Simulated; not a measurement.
How far is this AlIn3As4 from the hull?

All numbers below come from DFT PBE, scalar-relativistic, plane waves, PAW. Settings: cutoff 420 eV, Γ-centred meshes spaced at most about 0.3 Å⁻¹, and about 0.25 Å⁻¹ or finer for metals (2π included), Gaussian smearing. No spin polarisation.

The zero of energy is the elements' standard structures at the same level; no fitted shifts are applied.

All energies are static (0 K, no zero-point motion). The k mesh leaves some 4 meV/atom of noise in the energy of each metallic cell. The reference form of As is held partly by dispersion forces, which this level lacks.

The competitors are the elements and 3 reference phases of this chemical system (from databases or known types: AlAs, In3As, InAs), relaxed at the same level; other known phases may be missing.

The candidate was reached from: Al and In ordered on zinc blende sites.

```xyz
8
Lattice="4.2857 0.0000 0.0000 0.0000 4.2857 0.0000 0.0000 0.0000 12.1589" Properties=species:S:1:pos:R:3 pbc="T T T"
Al    2.1428    2.1428    6.0795
In    0.0000    0.0000    9.0035
In    2.1428    2.1428    0.0000
In    0.0000    0.0000    3.1554
As    2.1428    0.0000    1.5779
As    0.0000    2.1428    4.7498
As    2.1428    0.0000    7.4092
As    0.0000    2.1428   10.5810
```

Q: Into what would it decompose?

A: Its formation energy is -0.291 eV/atom. The lowest competing mixture at this composition is this:

```
phase      space group  source  share of atoms  ΔE_f (eV/atom)
 AlAs  F-43m (No. 216)     COD          0.2500          -0.487
 InAs  F-43m (No. 216)     COD          0.7500          -0.244
```

The mixture lies at -0.305 eV/atom, and the candidate lies 14 meV/atom above it. The candidate matches no cell in the subsets of the Crystallography Open Database and the Materials Project at hand. That margin is within the range where metastable phases are often made. Checks: phonons real on a 2×2×1 q mesh, imaginary between its points (to 15i cm⁻¹, which can come from the interpolation).
